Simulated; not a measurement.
# BAs (square AB sheet): a single-point run

Aim: a sound single-point run of BAs (square AB sheet). The structure is shown as the input types it.

Program: an electronic-structure code. Level of theory: Kohn-Sham DFT, with the functional, basis and potentials that each input names. These are calculated values, not measurements.

**1. The system as given**

It takes space group P4/mmm (No. 123, tetragonal). The conventional cell has a = 3.143 Å, b = 3.143 Å, c = 16.000 Å, α = 90.00°, β = 90.00°, γ = 90.00°. B (site symmetry 4/mmm) is surrounded by 4 As at 2.22 Å. Around As (site symmetry 4/mmm) lie 4 B at 2.22 Å.

Structure file:

```
B As
1.0
     3.14271    0.00000    0.00000
     0.00000    3.14271    0.00000
     0.00000    0.00000   16.00000
B As
1 1
Direct
  0.00000 0.00000 0.50000
  0.50000 0.50000 0.50000
```

**2. Running it**

Contents of input.yaml:

```yaml
crystal:
  lattice:
    - [3.14270842, 0.0, 0.0]
    - [0.0, 3.14270842, 0.0]
    - [0.0, 0.0, 16.0]
  atoms:
    - { symbol: B, position: [0.0, 0.0, 0.5] }
    - { symbol: As, position: [0.5, 0.5, 0.5] }
kpoints:
  mp_grid: { grid: [10, 10, 1] }
  band_path:
    path:
      - [0.0, 0.0, 0.0]
      - [0.0, 0.5, 0.0]
      - [0.5, 0.5, 0.0]
      - [0.0, 0.0, 0.0]
      - [0.0, 0.0, 0.5]
      - [0.0, 0.5, 0.5]
      - [0.5, 0.5, 0.5]
      - [0.0, 0.0, 0.5]
      - [0.0, 0.5, 0.0]
    npoints: 8
scf:
  occupations: { method: fermi_dirac, width: 0.03 }
  max_iter: 60
hamiltonian:
  xc: pbe
  pseudopotentials: { kind: nc }
output:
  forces: true
  stress: true
  eigenvalues: true
efield:
  axis: 3
  amplitude: 0
  dipole_correction: true
magnetization:
  spin_polarized: true
  spin_orbit: true
```

On the command line:

```bash
dft run input.yaml --threads 1 --pin off --max-ram 3584MiB --backend cpu --events-out ev --progress --plain --runs-dir out
```

The program printed:

```text
Error: 2 input errors — fix all and re-run
  1. inconsistent input (magnetization.spin_orbit, magnetization.noncollinear): true requires noncollinear: true — spin–orbit coupling acts on 2-spinor wavefunctions; set both flags
  2. inconsistent input (magnetization.spin_orbit, hamiltonian.pseudopotentials.kind): true requires a fully-relativistic hamiltonian.pseudopotentials.kind (nc_fr or paw_fr), or kind: all_electron without datasets and paw, which then solves Dirac's equation on LAPW. paw_fr resolves this project's PAW files (source: dft) by j as it reads them
```

Run time: 0.04 s. Hardware: 1 thread of Arm Neoverse V1, shared host; peak memory 0.031 GiB.

**3. What went wrong**

The run ended at the input check. Its message: «2 input errors — fix all and re-run 1. inconsistent input (magnetization.spin_orbit, magnetization.noncollinear): true requires noncollinear: true — spin–orbit coupling acts on 2-spinor wavefunctions; set both flags»

The suspect setting: magnetization.spin_orbit is true. Spin-orbit coupling was asked of a set-up that can't carry it.

Remedy: delete magnetization.spin_orbit (the default then holds).

**4. Again, with the input mended**

Besides the cure, the input differs in scf.max_iter, hamiltonian.pseudopotentials, magnetization.spin_polarized.

input.yaml, as its differences from that of step 2:

```diff
@@ -24,6 +24,5 @@
   occupations: { method: fermi_dirac, width: 0.03 }
-  max_iter: 60
 hamiltonian:
   xc: pbe
-  pseudopotentials: { kind: nc }
+  pseudopotentials: { kind: paw }
 output:
@@ -36,4 +35 @@
   dipole_correction: true
-magnetization:
-  spin_polarized: true
-  spin_orbit: true
```

On the command line:

```bash
dft run input.yaml --threads 1 --pin off --max-ram 3584MiB --backend cpu --events-out ev --progress --plain --runs-dir out
```

From the output:

```text
[...]
Basis set: ecut = 420 eV, 3133 PW (Γ), exchange–correlation on 48×48×216 points (8 copies of the dense FFT grid, shifted against one another)
[...]
k-points: 21 of 100
[...]
SCF iter   1: F=—  HF=-5009.659547 eV  |F-HF|=—  |Δ(HF+E_count)|=         —  Δρ=2.69e-3  dr2=1.44e-2  ethr=1.77e-3  p=0.000 e·Å  D=3.30e-14 V/Å  ΔV_dip=-0.00 eV  dr2_dipole=4.73e-12  V_vac-E_F(+/−)=4.82/4.82 eV  ⟨swp⟩=6.6  Hψ=1664  notcnv=0
[...]
preconditioner: auto → LDOS  [insulator: Δε(μ)=0.296 eV  Ē_g=9.698 eV  σ=0.030 eV  W_gap=0.52  n_scr=8 (ndim 8)  ℏωp=8.4 eV  f_vac=0.728  D(μ)=0.71/eV (n_scr^D=4)  ε∞_Penn≈1.7  β→1.0]
SCF iter   2: F=—  HF=-5009.659836 eV  |F-HF|=—  |Δ(HF+E_count)|=   2.89e-4  Δρ=1.37e-3  dr2=4.72e-3  ethr=8.02e-5  p=0.000 e·Å  D=2.23e-6 V/Å  ΔV_dip=-0.00 eV  dr2_dipole=8.55e-11  V_vac-E_F(+/−)=5.11/5.11 eV  ⟨swp⟩=3.0  Hψ=645  notcnv=0  defer=1
[...]
SCF iter   5: F=-5009.658753 eV  HF=-5009.658753 eV  |F-HF|=1.19e-7  |Δ(HF+E_count)|=   8.78e-7  Δρ=3.96e-6  dr2=2.15e-8  ethr=1.78e-9  p=-0.000 e·Å  D=-1.61e-6 V/Å  ΔV_dip=0.00 eV  dr2_dipole=2.94e-11  V_vac-E_F(+/−)=5.05/5.05 eV  ⟨swp⟩=2.0  Hψ=491  notcnv=0 
SCF iter   6: F=-5009.658753 eV  HF=-5009.658753 eV  |F-HF|=9.57e-9  |Δ(HF+E_count)|=   1.17e-7  Δρ=1.01e-6  dr2=2.09e-9  ethr=1.19e-10  p=0.000 e·Å  D=2.38e-6 V/Å  ΔV_dip=-0.00 eV  dr2_dipole=6.21e-11  V_vac-E_F(+/−)=5.05/5.05 eV  ⟨swp⟩=4.9  Hψ=1281  notcnv=0
[...]
SCF converged after 6 iterations
Free energy (F): -5009.658753 eV
[...]
E sigma→0 (E₀):  -5009.657648 eV
[...]
Fermi energy:    -2.305486 eV
Dipole field:    D = -0.000010 V/Å  (p = -0.000008 e·Å, saw-weighted, corrected)
[...]
  P = ⅓ Tr σ = -1.5923 GPa (-15.923 kbar)
[...]
```

Run time: 12 s. Hardware: 1 thread of Arm Neoverse V1, shared host; peak memory 0.35 GiB.

**5. Results**

```
                           quantity                                  value
                          first try                                refused
                              cause  spin-orbit request without its set-up
                         second try                converged, 6 SCF cycles
energy (zero set by the potentials)                          -5009.6588 eV
                    gap on the mesh              none (metal on this mesh)
                      largest force                             0.000 eV/Å
```

The second try converges in 6 SCF cycles.
